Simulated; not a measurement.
The calculation used DFT PBE, scalar-relativistic, plane waves, PAW. Settings: cutoff 420 eV, Γ-centred meshes spaced at most about 0.3 Å⁻¹, and about 0.25 Å⁻¹ or finer for metals (2π included), Gaussian smearing. No spin polarisation.

Each guess is relaxed in cell and atoms at zero pressure, on a coarse mesh first where it starts far from rest and then on a converged one. The steps can't lower the symmetry of the start, but it can rise. Energies are static (0 K, no zero-point motion).

Two unrelaxed guesses for Mg3CdS2:

A.

```xyz
6
Lattice="5.7878 0.0000 0.0000 -2.8939 5.0124 0.0000 0.0000 0.0000 4.2748" Properties=species:S:1:pos:R:3 pbc="T T T"
Mg   -1.4470    2.5062    4.2535
Mg    2.8939    0.0000    4.2535
Mg    1.4470    2.5062    4.2535
Cd    0.0000    0.0000    0.8234
S     2.8939    1.6708    2.1209
S     0.0000    3.3416    2.1209
```

B.

```xyz
6
Lattice="4.4915 0.0000 0.0000 -2.2458 3.8898 0.0000 0.0000 0.0000 6.8344" Properties=species:S:1:pos:R:3 pbc="T T T"
Mg    3.2562    0.7132    3.4172
Mg    2.2457    2.4634    3.4172
Mg    1.2353    0.7132    3.4172
Cd    0.0000    0.0000    0.0000
S     0.0000    0.0000    4.6083
S     0.0000    0.0000    2.2261
```

Problem. Do they relax into the same structure? If not, which is lower?

Solution. No. A ends lower, by 0.41 eV/atom. A: P6mm at 20.7 Å³/atom → P6/mmm at 22.1 Å³/atom; B: P-6m2 at 19.9 Å³/atom → P-6m2 at 61.6 Å³/atom. Counting S atoms around Cd and Mg (those within 1.25 times the shortest such distance or 1.15 times the sum of covalent radii, 1.27 where that leaves under three; the shortest distance is added where it exceeds 1.18 times the sum of covalent radii), the end of A has Mg 4, Cd 12 from 4.2 Å and the end of B has Mg 2, Cd 2 from 4.0 Å. End of A. Conventional cell: a = 6.540 Å, c = 3.581 Å. Mg has 4 S at 2.60 Å, 2 Cd at 3.27 Å, 4 Mg at 3.27 Å and 2 Mg at 3.58 Å; Cd is surrounded by 6 Mg at 3.27 Å and 2 Cd at 3.58 Å; around S lie 6 Mg at 2.60 Å. End of B. Conventional cell: a = 6.076 Å, c = 11.570 Å. Around Mg lie 2 S at 2.45 Å and 4 Mg at 2.97–3.11 Å; around Cd lie 2 S at 4.04 Å, 6 Mg at 6.03 Å and 6 Cd at 6.08 Å (long against the sum of covalent radii); around S lie 3 Mg at 2.45 Å, 1 S at 3.49 Å and 1 Cd at 4.04 Å.

Ends held by symmetry can be saddle points. Neither end is the lowest form computed: that has space group P-3m1 (No. 164) and lies 237 meV/atom below the better end. No dispersion correction is applied, so the spacing and binding between layers, chains or molecules are poorly described (P-6m2), and this can change margins and order among such cells. Cd atoms have no neighbour within bonding distance in P-6m2, so such a cell has in effect fallen apart. Some candidate types were left out of the draw beforehand, so a known form may be missing.
